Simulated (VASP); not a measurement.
## VASP inputs for BeSe (strained zincblende)

INCAR

```
METAGGA = R2SCAN
NSW = 0
IBRION = -1
ENCUT = 520
SIGMA = 0.01
NELM = 120
ALGO = Normal
LREAL = .FALSE.
NBANDS = 11
PREC = Accurate
ISIF = 2
LCHARG = .FALSE.
LASPH = .TRUE.
ISMEAR = 0
EDIFF = 1E-7
LWAVE = .FALSE.
```

KPOINTS

```
KPOINTS created by Atomic Simulation Environment
0
Gamma
8 8 8
0 0 0
```

KPOINTS_OPT

```
special points
6
Reciprocal
0.0000000000 0.0000000000 0.0000000000 1
-0.5000000000 -0.5000000000 0.0000000000 1
-0.3750000000 -0.3750000000 0.2500000000 1
-0.3750000000 0.0000000000 0.3750000000 1
0.0000000000 0.0000000000 0.5000000000 1
-0.5000000000 -0.2500000000 0.2500000000 1
```

POSCAR

```
Be Se
 1.0000000000000000
     0.0000000000000000    2.6326560820000000    2.5401696715000002
     2.6326560820000000    0.0000000000000000    2.5401696715000002
     2.6326560820000000    2.6326560820000000    0.0000000000000000
 Be  Se
   1   1
Cartesian
  0.0000000000000000  0.0000000000000000  0.0000000000000000
  1.3163280410000000  1.3163280410000000  1.2700848357500001
```

VASP ran with the recommended PBE PAW datasets (8 valence electrons in the cell).

Question: What does this run give?

Answer: gap between bands v and c 2.90 eV; least direct gap 4.73 eV; pressure -1.6 GPa.

Band v is the last that the valence electrons fill when counted band by band, and c is the next. Levels in eV from the top of v:

| point | v−1 | v | c | c+1 |
| --- | --- | --- | --- | --- |
| Γ | -0.18 | 0.00 | 4.73 | 5.45 |
| X | -2.90 | -2.90 | 2.90 | 4.33 |
| K | -4.03 | -2.19 | 4.27 | 7.39 |
| L | -1.32 | -1.01 | 4.65 | 6.28 |
| W | -3.82 | -3.29 | 6.32 | 7.56 |

Timing: the r2SCAN single point behind this (2 atoms in its input) took 56 s on one MPI rank of Intel Xeon Platinum 8488C. Command: `mpirun -np 1 vasp_std`. The host was shared with other jobs, which can slow a run.
